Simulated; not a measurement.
**Charge transition levels of Be started in the widest void in rocksalt MgS**

Supercell of 65 atoms (a = 10.364 Å, b = 10.364 Å, c = 10.364 Å, α = 90.00°, β = 90.00°, γ = 90.00°), the single k point (¼, ¼, ¼) without its symmetry partners, the program with PAW and plane waves, without spin–orbit coupling. Each charge state was relaxed with PBEsol; other functionals are single points on PBEsol atoms; where several starts ran, each row takes the lowest. The valence top and gap of the host come from its small cell on a dense mesh, with the band extrema sought between the mesh points, lined up by the mean potential. Energies hold the monopole and alignment terms (assumed dielectric constant 10) and put the Fermi level at the host's valence top.

PBEsol (host gap 2.73 eV):

```csv
charge,energy less that of q = +2 (eV),moment (μB),nearest atoms to the placed atom or the middle of the vacant sites (Å)
+2,0.000,0 (no spin),"S 2.09, S 2.09, S 2.09, S 2.10, Mg 2.56, Mg 2.56"
+1*,2.622,1.0,"S 2.08, S 2.08, S 2.09, S 2.21, Mg 2.46, Mg 2.59"
0*,5.309,0 (no spin),"S 2.05, S 2.05, S 2.07, Mg 2.25, Mg 2.67, Mg 2.71"
−1*,8.833,3.0,"S 2.12, S 2.12, S 2.12, S 2.14, Mg 2.53, Mg 2.56"
```

Where do the PBEsol transition levels lie? A level (q/q′) is [E(q′) − E(q)]/(q − q′).

Among the charges computed, from the valence top: (+2/+1) at 2.62 eV (with a starred state); (+1/0) at 2.69 eV (with a starred state); (0/−1) at 3.52 eV (with a starred state), above the gap.

With a host gap of 3.83 eV, estimate where HSE06 puts the levels of the charges +2, 0.

Among the charges computed, from the valence top: (+2/0) at 3.51 eV, across charges that are missing here (it is a level only if those are never the lowest).

HSE06 (host gap 3.83 eV):

| charge | energy less that of q = +2 (eV) | moment (μB) | nearest atoms to the placed atom or the middle of the vacant sites (Å) |
| --- | --- | --- | --- |
| +2 | 0.000 | 0 (no spin) | S 2.09, S 2.09, S 2.09, S 2.10, Mg 2.56, Mg 2.56 |
| 0 | 7.015 | 0 (no spin) | S 2.05, S 2.05, S 2.07, Mg 2.25, Mg 2.67, Mg 2.71 |

r²SCAN (host gap 3.49 eV):

| charge | energy less that of q = +2 (eV) | moment (μB) | nearest atoms to the placed atom or the middle of the vacant sites (Å) |
| --- | --- | --- | --- |
| +2 | 0.000 | 0 (no spin) | S 2.09, S 2.09, S 2.09, S 2.10, Mg 2.56, Mg 2.56 |
| +1* | 3.210 | 1.0 | S 2.08, S 2.08, S 2.09, S 2.21, Mg 2.46, Mg 2.59 |
| 0 | 6.342 | 0 (no spin) | S 2.05, S 2.05, S 2.07, Mg 2.25, Mg 2.67, Mg 2.71 |

Where do the r²SCAN transition levels lie? A level (q/q′) is [E(q′) − E(q)]/(q − q′).

Among the charges computed, from the valence top: (+2/0) at 3.17 eV.

* the charge sits partly or wholly in a band of the host, so this cell can't place a level with this state, and a match or miss with it says little.

A level within a few tenths of an eV of an edge may be shallow, or near the edge only because that functional's gap is too small. A cell of this size at one k point can't place a shallow carrier.

Each state relaxed from few starts and may have missed a lower structure; the structure can change with the charge, also beyond the atoms listed.

By PBEsol the host's top filled band at this k point lies 0.10 eV below the valence top and its lowest empty band 0.58 eV above the conduction edge. By r²SCAN the host's top filled band at this k point lies 0.11 eV below the valence top and its lowest empty band 0.57 eV above the conduction edge. A charge in those bands shifts the levels by as much, and the point-charge term doesn't apply to it.

A level outside the gap means that one of its two charge states isn't stable for a Fermi level in the gap, in this cell.

Interstitial Be acts as a donor in these calculations: of the +2 and neutral states, +2 is the lower for Fermi levels through most of the gap. HSE06 and r²SCAN both put the (+2/0) level high in the gap, at 3.51 and 3.17 eV, and at much the same depth below their conduction edges. The reason is Be's low electronegativity and closed-shell dication. Having given up its 2s pair, the small, strongly polarising ion binds well to sulfide, with four S atoms at 2.09–2.10 Å.

The neutral state looks like more than Be²⁺ with two loosely bound electrons. Three Be–S distances shorten slightly, the fourth S drops out of the listed neighbours, and one Mg comes as close as 2.25 Å. This suggests that the returning pair occupies a localised orbital of mainly Be and Mg s–p character, bonding between the two cations, which would help hold the level below the conduction band. Whether Be would rather replace Mg than occupy the void isn't shown by these energies.

Wall-clock times: r2SCAN single point (9 runs, 2 to 65 atoms), 1.1 to 72 s each on 2 to 8 threads, plus one NVIDIA GB300 GPU for 4 of the runs; PBEsol single point (6 runs, 2 to 64 atoms), 0.6 to 28 s each on 2 to 8 threads, plus one NVIDIA GB300 GPU for one of the runs; PBEsol relaxation (4 runs, 65 atoms), 5.7 to 15 s each on one NVIDIA GB200 or GB300 GPU, with 8 threads; HSE06 single point (8 runs, 2 to 65 atoms), 6.1 s to 6.3 min each on 2 to 8 threads, plus one NVIDIA GB300 GPU for 3 of the runs. They ran on 2 to 8 threads of Arm Neoverse V2 (where recorded), plus one NVIDIA GB200 or GB300 GPU for 12 of the runs. Each time covers all that its run computed. Some machines were shared with other jobs. The program was a development build.
